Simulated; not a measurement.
Theory: DFT PBE, scalar-relativistic, plane waves, PAW. All cells share a 420 eV cutoff and Γ-centred k meshes spaced at most about 0.3 Å⁻¹ (about 0.25 or finer for metals, 2π included). No spin polarisation.

All energies are static (0 K, no zero-point motion).

Two relaxed structures of Y2F:

1.

```xyz
6
Lattice="5.6696 0.0000 0.0000 0.0000 6.4692 0.0000 0.0000 0.0000 3.6498" Properties=species:S:1:pos:R:3 pbc="T T T"
Y     4.3100    1.0189    1.8249
Y     1.3596    5.4503    1.8249
Y     1.4752    2.2157    0.0000
Y     4.1944    4.2535    0.0000
F     0.0000    3.2346    1.8249
F     2.8348    0.0000    0.0000
```

2.

```xyz
6
Lattice="5.3085 0.0000 0.0000 0.0000 5.3085 0.0000 0.0000 0.0000 5.3085" Properties=species:S:1:pos:R:3 pbc="T T T"
Y     3.9814    1.3271    1.3271
Y     3.9814    3.9814    3.9814
Y     1.3271    3.9814    1.3271
Y     1.3271    1.3271    3.9814
F     0.0000    0.0000    0.0000
F     2.6543    2.6543    2.6543
```

Problem. Which would you expect to be lower, and how large is the difference?

Solution. Cell 2 is lower, by 139 meV/atom. Cell 1 has the anti-CaCl2 type, space group Pnnm (No. 58), 22.3 Å³/atom and no gap on its mesh; cell 2 has the cuprite type, space group Pn-3m (No. 224), 24.9 Å³/atom and no gap. Counting F atoms around Y (those within 1.25 times the shortest such distance or 1.15 times the sum of covalent radii, 1.27 where that leaves under three), cell 1 has Y 3 and cell 2 has Y 2. The lower one is the more open, so pressure narrows the difference. In cell 1, Y is surrounded by 3 F at 2.56–2.60 Å and 12 Y at 3.40–3.72 Å; F is surrounded by 6 Y at 2.56–2.60 Å. In cell 2, Y has 2 F at 2.30 Å and 12 Y at 3.75 Å; F has 4 Y at 2.30 Å. Both come from invented guesses.

Cells relaxed within their symmetry can be saddle points.
